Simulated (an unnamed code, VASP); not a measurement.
## One calculation of Hf2N, two programs

The input INCAR:

```
SYSTEM = Hf2N
ALGO     = Normal         ! electronic algorithm
EDIFF    = 1E-6           ! SCF threshold, eV
EDIFFG   = -0.01          ! ionic threshold
ENCUT    = 600            ! plane-wave cutoff, eV
GGA      = RP             ! functional
IBRION   = 2              ! ionic algorithm
ISIF     = 3              ! what is computed and relaxed
ISMEAR   = -1             ! smearing method
IVDW     = 12             ! dispersion correction
LASPH    = .True.         ! aspherical terms in the spheres
LCHARG   = .False.        ! write CHGCAR
LREAL    = .False.        ! projectors in reciprocal space
LWAVE    = .False.        ! write WAVECAR
NELM     = 80             ! most SCF steps
NSW      = 60             ! ionic steps
PREC     = Accurate       ! precision mode
SIGMA    = 0.05           ! smearing width, eV
```

Contents of KPOINTS:

```
k-points
0
Gamma
  10 10 5
  0 0 0
```

Contents of POSCAR:

```
Hf2N
1.0
    3.0801700000      0.0000000000      0.0000000000
   -1.5400800000      2.6675000000      0.0000000000
    0.0000000000      0.0000000000      5.8821000000
Hf N
2 1
Direct
    0.0000000000      0.0000000000      0.7474300000
    0.0000000000      0.0000000000      0.2525700000
    0.6666700000      0.3333300000      0.5000000000
```

input.yaml

```yaml
crystal:
  lattice:
    - [3.08017, 0.0, 0.0]
    - [-1.54008, 2.6675, 0.0]
    - [0.0, 0.0, 5.8821]
  atoms:
    - { symbol: Hf, position: [0.0, 0.0, 0.74743] }
    - { symbol: Hf, position: [0.0, 0.0, 0.25257] }
    - { symbol: "N", position: [0.66667, 0.33333, 0.5] }
hamiltonian:
  xc: rpbe
  pseudopotentials: { kind: paw }
  dispersion: d3bj
kpoints:
  mp_grid: { grid: [10, 10, 5] }
scf:
  occupations: { method: fermi_dirac, width: 0.05 }
output:
  forces: true
  stress: true
  eigenvalues: true
relax:
  f_tol: 0.01
  max_steps: 40
  cell: { stress_tol: 0.05 }
```

The cell was built by a generator and needn't be a form met in nature.

Alike in both runs: task relaxation of cell and atoms; functional RPBE; dispersion D3(BJ); k mesh 10 × 10 × 5; occupations fermi-dirac, width 0.05 eV; no spin polarisation.

|  | VASP | unnamed code |
| --- | --- | --- |
| version | VASP 6.6.1 | unnamed code |
| potentials or method | VASP PAW PBE potentials, release 64 (Hf_pv, N) | unnamed-code PAW |
| plane-wave cutoff (eV) | 600 | 420 |
| valence electrons in the cell | 25 | 57 |

VASP gave:

```
gap on the k mesh at the Fermi level, each at its own relaxed structure (eV) : none
relaxed volume (Å³/atom)                                                     : 13.51
relaxed cell length with the largest relative difference (Å)                 : 5.496
energy change over the relaxation (meV/atom)                                 : -236
```

Problem. What did the unnamed code give for the same quantities?

Solution. gap on the k mesh at the Fermi level, each at its own relaxed structure (eV): none; relaxed volume (Å³/atom): 13.60; relaxed cell length with the largest relative difference (Å): 5.514; energy change over the relaxation (meV/atom): -217.

A gap of «none» marks a metal or a gap that the smearing closes. The two sets of potentials don't hold the same shells in valence.

Caveats: the volume moved by over 15 %; the PAW data sets were made with another functional, which shifts forces and pressure a little (VASP); the plane-wave basis is chosen anew once the cell has moved, so the energies of steps on either side of that aren't comparable (unnamed code); the pressure holds a Pulay correction of +0.3 GPa for the finite cutoff (unnamed code); the PAW data sets come from PBE, with cores solved anew for the run's functional, which leaves a small shift of forces and pressure (unnamed code). Spin-orbit coupling is left out, which matters for the levels of Hf.

Cost of the runs:

|  | VASP | unnamed code |
| --- | --- | --- |
| wall time | not given | 26 s |
| run on | 1 core | 2 threads |
| processor | Intel Xeon 6975P-C (Granite Rapids) | Arm Neoverse V2 |
| launch command | `mpirun -np 1 vasp_std > vasp.out` | `dft run input.yaml --threads 2 --pin off --max-ram 5632MiB --backend cpu --events-out ev --progress --plain --runs-dir out` |

Each run was timed once on a host shared with other jobs, which can slow it. The unnamed code's time covers its whole relaxation, of 8 steps. The unnamed code was a development build. These times show the scale of the cost.
